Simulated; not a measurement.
MgCl2 in the CdCl2 structure, relaxed with r2SCAN+rVV10, was run in a plane-wave code under altered settings. All numbers are computed, without spin polarisation but where a row says otherwise.

```xyz
3
Lattice="1.8119 1.0461 5.8382 -1.8119 1.0461 5.8382 0.0000 -2.0922 5.8382" Properties=species:S:1:pos:R:3 pbc="T T T"
Mg    0.0000    0.0000    0.0000
Cl    0.0000    0.0000    4.4707
Cl    0.0000    0.0000   13.0438
```

The base run's other keys:
```yaml
kpoints:
  mp_grid: { grid: [4, 4, 4] }
hamiltonian:
  xc: hse06
scf:
  occupations: { method: fixed }
  n_extra_bands: 4
```

It takes 13 iterations with 1285 plane waves at 420 eV and 13 k points, and leaves a mean stress of +0.90 GPa. The gap over this mesh is 6.970 eV.

Outcomes, with energy and stress as changes against the base:
```tsv
setting	outcome	ΔF (meV/atom)	Δ mean stress (GPa)	gap on the mesh (eV)	iterations
PBE hybrid, exx coeff -0.2, omega 0.1 1/Å	refused	–	–	–	–
hamiltonian.xc: hiss	refused	–	–	–	–
PBE hybrid, exx coeff 0.05, unscreened	converged	–	+0.9	5.992	9
PBE hybrid, exx coeff 0.75, omega 0.5 1/Å	converged	–	-1.5	7.902	18
kpoints.mp_grid.grid: [2, 2, 2]	converged	+168	+2.4	6.948	13
scf.mixing.beta: 0.05	converged	0.0	0.0	6.970	14
```
A dash marks a value that wasn't obtained or can't be compared. Stress is positive in compression.

- PBE hybrid, exx coeff -0.2, omega 0.1 1/Å. The program doesn't start. Error: invalid value for `hamiltonian.xc.exx.coeff`: must be finite and in (0, 1]; got -0.2
- hamiltonian.xc: hiss. The program doesn't start. Error: inconsistent input (scf.exx.singularity, hamiltonian.xc): left to auto with a screened hybrid — auto would keep the own limit of the kernel of several ranges that all end (none), and with it the interaction's periodic images, which move energies and levels by what the mesh and the cell leave; type `singularity […]
- PBE hybrid, exx coeff 0.05, unscreened. That is 5 % exact exchange, at all ranges, against HSE06's 25 % screened at 0.208 1/Å. The mean stress moves by +0.9 GPa and the gap on the mesh by -0.978 eV (to 5.992). Totals of different functionals aren't comparable.
- PBE hybrid, exx coeff 0.75, omega 0.5 1/Å. That is 75 % exact exchange, screened with ω = 0.5 1/Å, against HSE06's 25 % screened at 0.208 1/Å. The mean stress moves by -1.5 GPa and the gap on the mesh by +0.932 eV (to 7.902). Totals of different functionals aren't comparable.
- kpoints.mp_grid.grid: [2, 2, 2]. The free energy moves by +168 meV an atom, the mean stress by +2.4 GPa and the gap on the mesh by -0.022 eV (to 6.948). The mesh is too coarse.

Within 1 meV an atom, 0.1 GPa and 0.005 eV of the base stay: scf.mixing.beta: 0.05.

The program warns that its thresholds are loose for a hybrid's stress.

The meshes of the hybrids are coarse, so their gaps aren't converged to the digits shown.
